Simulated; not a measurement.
TaP:

```
Ta P
1.0
     0.00000    2.78673    2.78673
     2.78673    0.00000    2.78673
     2.78673    2.78673    0.00000
Ta P
1 1
Cartesian
  0.0000 0.0000 0.0000
  4.1801 4.1801 4.1801
```

The cell was built by a generator and needn't be a form met in nature.

- Program: an electronic-structure code
- Task: relaxation of cell and atoms
- Functional: HSE06
- Potentials or basis: built-in PAW
- Cutoff: 420 eV (not typed: the program's choice for these potentials)
- k mesh: 4 × 4 × 4
- Occupations: fermi-dirac, width 0.05 eV
- Spin: no spin polarisation

At the start: volume 21.64 Å³/atom.

Question: How do energy, volume and symmetry change on relaxing?

Answer: It ends after 4 steps and the volume is 21.24 Å³/atom (-1.9 %); space group F-43m (No. 216, to 0.05 Å).

The path:
| step | energy change (eV) | largest force (eV/Å) | volume (Å³) |
| --- | --- | --- | --- |
| 1 | 0.0000 | 0.0000 | 43.28 |
| 2 | -0.0058 | 0.0000 | 42.27 |
| 3 | -0.0061 | 0.0000 | 42.48 |
| 4 | -0.0059 | 0.0000 | 42.48 |

Final structure:
```
Ta P
1.0
     0.00000    2.76939    2.76939
     2.76939    0.00000    2.76939
     2.76939    2.76939    0.00000
Ta P
1 1
Direct
  0.00000 0.00000 0.00000
  0.75000 0.75000 0.75000
```

Caveat: the k mesh is coarse (spacing up to 0.49 Å⁻¹), so the values aren't converged, least of all with exact exchange; the plane-wave basis is chosen anew once the cell has moved, so the energies of steps on either side of that aren't comparable; the PAW data sets come from PBE, with cores solved anew for the run's functional, which leaves a small shift of forces and pressure.

Time and hardware: the HSE06 cell relaxation behind this (2 atoms in its input) took 35 s on one NVIDIA H100 GPU, with 2 threads of AMD EPYC 7R13 (Zen 3). The host was shared with other jobs. The program was a development build.
